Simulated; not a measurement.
A run of the program is set up as follows.

Contents of input.yaml:

```yaml
crystal:
  lattice:
    - [3.77113, 0.0, 0.0]
    - [0.0, 3.77113, 0.0]
    - [0.0, 0.0, 3.77113]
  atoms:
    - { symbol: Zn, position: [0.0, 0.5, 0.5] }
    - { symbol: Zn, position: [0.5, 0.0, 0.5] }
    - { symbol: Zn, position: [0.5, 0.5, 0.0] }
hamiltonian:
  xc: lda
  pseudopotentials: { kind: paw }
kpoints:
  mp_grid: { grid: [7, 7, 7] }
scf:
  occupations: { method: fermi_dirac, width: 0.05 }
output:
  forces: true
  stress: true
  eigenvalues: true
relax:
  f_tol: 0.01
  max_steps: 40
  cell: { stress_tol: 0.05, p_target: 20.0 }
```

Potentials or basis: built-in PAW.

Launch:

```sh
$ dft run input.yaml --threads 2 --pin off --max-ram 5632MiB --backend cpu --events-out ev --progress --plain --runs-dir out
```

Task: What does it give for the relaxed cell?

Result: a = 3.416 Å, b = 3.416 Å, c = 3.416 Å, α = 90.00°, β = 90.00°, γ = 90.00°.

Task: What does it give for the relaxed volume?

Result: 13.29 Å³/atom.

Task: Estimate the space group after relaxing (to 0.05 Å).

Result: Pm-3m (No. 221).

Final structure:
```
Zn
1.0
     3.41622    0.00000    0.00000
     0.00000    3.41622    0.00000
     0.00000    0.00000    3.41622
Zn
3
Direct
  0.00000 0.50000 0.50000
  0.50000 0.00000 0.50000
  0.50000 0.50000 0.00000
```

Caveat: the volume moved by over 15 %; the PAW data sets come from PBE, with cores solved anew for the run's functional, which leaves a small shift of forces and pressure.

Timing: the LDA cell relaxation behind this (3 atoms in its input) took 3.1 s of wall time on 2 threads of Intel Xeon 6975P-C (Granite Rapids), with a peak memory of 0.35 GiB. The host was shared, and the program was a development build.
